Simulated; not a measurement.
**ZnHgTe2: a single-point run**

Wanted: a converged single-point run for ZnHgTe2, and a check of what comes out. The structure is shown as the input types it. The cell is built on a prototype (ordering on zincblende) and needn't be the phase found in nature.

Method: density functional or hybrid calculation with the settings of its input, plane waves (as first typed).

## Step 1: The system as given

The structure is trigonal, space group R3m (No. 160). The conventional cell has a = 4.480 Å, b = 4.480 Å, c = 22.034 Å, α = 90.00°, β = 90.00°, γ = 120.00°. Zn (site symmetry 3m) is surrounded by 4 Te at 2.64 to 2.71 Å. Hg (site symmetry 3m) is surrounded by 4 Te at 2.81 to 2.82 Å. Te (site symmetry 3m) is surrounded by 3 Zn at 2.71 Å and 1 Hg at 2.82 Å. Te (site symmetry 3m) has 1 Zn at 2.64 Å and 3 Hg at 2.81 Å as nearest neighbours.

As a file:

```
Zn Hg Te
1.0
     2.24017    1.29336    7.34482
    -2.24017    1.29336    7.34482
     0.00000   -2.58673    7.34482
Zn Hg Te
1 1 2
Direct
  0.00089 0.00089 0.00089
  0.49800 0.49800 0.49800
  0.37014 0.37014 0.37014
  0.88097 0.88097 0.88097
```

## Step 2: The run

Contents of input.yaml:

```yaml
crystal:
  lattice:
    - [2.2401699107, 1.293362701, 7.3448154037]
    - [-2.2401699107, 1.293362701, 7.3448154037]
    - [0.0, -2.586725402, 7.3448154037]
  atoms:
    - { symbol: Zn, position: [1.0008910708, 0.0008910708, 0.0008910708] }
    - { symbol: Hg, position: [0.4979979625, 0.4979979625, 0.4979979625] }
    - { symbol: Te, position: [0.370143425, 0.370143425, 0.370143425] }
    - { symbol: Te, position: [0.8809675417, 0.8809675417, 0.8809675417] }
kpoints:
  mp_grid: { grid: [4, 4, 4] }
hamiltonian:
  xc: pbe
scf:
  occupations: { method: fermi_dirac, width: 0.02 }
  n_extra_bands: 5
  max_iter: 82
output:
  forces: true
  stress: true
  eigenvalues: true
basis:
  ecutrho_ratio: 1
```

Command:

```console
dft run input.yaml --threads 4 --pin off --max-ram 3686MiB --backend cpu --events-out ev --progress --plain --runs-dir out
```

What happens when this is run?

The run converged and reported no error, with warnings (cutoff below recommended). Its log warns: «basis.ecutrho_ratio = 1 (ecutrho = 420 eV) is below the records' recommended 1680 eV»

Look at the input: basis.ecutrho_ratio is 1. The density grid can't hold the products of the orbitals.

The test: delete basis.ecutrho_ratio (the default then holds).

Run times: of two timed runs behind this (inputs of 4 atoms), the shorter took 2.7 s of wall time and the longer 3.3 s, on 4 threads of AMD EPYC 7R43 (Zen 3). For example: PBE single point, 3.3 s. The hosts were shared, so the times are rough. The program was a development build.
